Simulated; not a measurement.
Reading a calculation: BaF2 in the CdI2-type structure

Method: PBE, scalar-relativistic; no spin polarisation; PAW, 420 eV, Γ-centred 10×10×6 mesh, 0.05 eV Gaussian smearing; PAW files: the program's generated set soft_2.

This is a trial structure; measured cells of the compound in the Crystallography Open Database are in space group Fm-3m.

The relaxed structure (symmetry read at 0.01 Å). It takes space group P-3m1 (No. 164, trigonal). Conventional cell: a = 4.203 Å, b = 4.203 Å, c = 5.454 Å, α = 90.00°, β = 90.00°, γ = 120.00°. Around Ba (site symmetry -3m) lie 6 F at 2.62 Å. Around F (site symmetry 3m) lie 3 Ba at 2.62 Å. (Shells end 15 % past the nearest neighbour.)

Results at this level of theory:

```
Volume                                                : 27.82 Å³/atom
Band gap                                              : 5.77 eV
Smallest direct gap                                   : 5.79 eV
Bader charges                                         : Ba 1.68; F -0.84 e
Formation energy from the elements (0 K, uncorrected) : -3.71 eV/atom
Elastically stable                                    : no (eigenvalue of -0.7 GPa)
```

Should it be a metal or an insulator?

Formal charges Ba²⁺, F⁻ balance and leave closed shells on every ion, so a band insulator is expected, and the gap is 5.77 eV.

It is indirect by only 0.02 eV, as good as direct: 5.77 eV. Within 0.6 eV of the edges the projected states are 97 % F 2p at the top of the valence band and 86 % Ba 6s at the bottom of the conduction band. The lowest excitation takes an electron from F back to Ba, as in ionic insulators.

What fixes the bond lengths?

Shannon's ionic radii give a check on the bond lengths: Ba²⁺ with 6 neighbours 1.35 Å + F⁻ 1.30 Å = 2.65 Å against a computed mean of 2.62 Å. Sums and bonds agree within 3 %, so ion sizes set the bond lengths.

How ionic is it?

Bader charges against formal ones: Ba +1.68 (+2), F −0.84 (−1). The cations give up 84 % of the formal charge; Bader charges stay under formal ones because the anions' density reaches into the cations' basins, though a share this high marks a strongly ionic bond.

Semilocal functionals underestimate band gaps, commonly by a third or more. These numbers lack spin–orbit coupling.

Wall times with 3 atoms in the input: PBE single point, 10 s; PBE elastic-constant run, 46 s. They ran on 2 threads of AMD EPYC 9R45 (Zen 5). Launch command: `dft run input.yaml --threads 2 --pin off --max-ram 2662MiB --backend cpu --events-out ev --progress --plain --runs-dir out`. The times give a sense of scale, and aren't a controlled comparison. The hosts were shared, and the program was a development build.
